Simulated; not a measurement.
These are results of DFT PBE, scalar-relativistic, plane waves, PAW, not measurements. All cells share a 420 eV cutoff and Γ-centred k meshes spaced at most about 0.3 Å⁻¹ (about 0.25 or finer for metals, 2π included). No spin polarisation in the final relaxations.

Temperature and zero-point effects are left out.

Two relaxed structures of ScAl3:

A.

```cif
data_structure
_symmetry_space_group_name_H-M 'Fm-3m'
_symmetry_Int_Tables_number 225
_cell_length_a 6.6030
_cell_length_b 6.6030
_cell_length_c 6.6030
_cell_angle_alpha 90.000
_cell_angle_beta 90.000
_cell_angle_gamma 90.000
_cell_volume 287.89
loop_
_atom_site_label
_atom_site_type_symbol
_atom_site_symmetry_multiplicity
_atom_site_Wyckoff_symbol
_atom_site_fract_x
_atom_site_fract_y
_atom_site_fract_z
_atom_site_occupancy
Sc1 Sc 4 a 0.00000 0.00000 0.00000 1
Al1 Al 8 c 0.25000 0.75000 0.75000 1
Al2 Al 4 b 0.50000 0.00000 0.00000 1
```

B.

```cif
data_structure
_symmetry_space_group_name_H-M 'P-3m1'
_symmetry_Int_Tables_number 164
_cell_length_a 4.1210
_cell_length_b 4.1210
_cell_length_c 12.0162
_cell_angle_alpha 90.000
_cell_angle_beta 90.000
_cell_angle_gamma 120.000
_cell_volume 176.73
loop_
_atom_site_label
_atom_site_type_symbol
_atom_site_symmetry_multiplicity
_atom_site_Wyckoff_symbol
_atom_site_fract_x
_atom_site_fract_y
_atom_site_fract_z
_atom_site_occupancy
Sc1 Sc 2 d 0.66667 0.33333 0.91180 1
Al1 Al 2 d 0.33333 0.66667 0.55406 1
Al2 Al 2 d 0.33333 0.66667 0.77727 1
Al3 Al 2 d 0.66667 0.33333 0.67131 1
```

Question: Which would you expect to be lower, and how large is the difference?

Answer: A is lower, by 199 meV/atom. A has the BiF3 (D0_3) type, space group Fm-3m (No. 225), 18.0 Å³/atom and no gap on its mesh; B has space group P-3m1 (No. 164), 22.1 Å³/atom and no gap. Counting all near atoms (those within 1.25 times the shortest distance at each site; a plus sign parts nearer from farther groups; a slash parts the counts of unlike sites), A has Sc 8+6, Al 8+6 and B has Sc 4+3, Al 7/8. The denser one is the lower, and pressure would at first widen the difference. Both come from invented guesses. A third cell relaxed alike, in Pm-3m, lies 0.36 eV/atom below the lower of the two.

Cells relaxed within their symmetry can be saddle points.

Time and hardware: 3 of the runs behind this (PBE cell relaxation; inputs of 4 to 8 atoms) needed 21 s to 2.7 min of wall time each, on one thread of Intel Xeon Platinum 8259CL (Skylake/Cascade Lake). Launch command: `dft run input.yaml --threads 1 --pin off --max-ram 2560MiB --backend cpu --events-out ev --progress --plain --runs-dir out`. The hosts were shared, and the program was a development build.
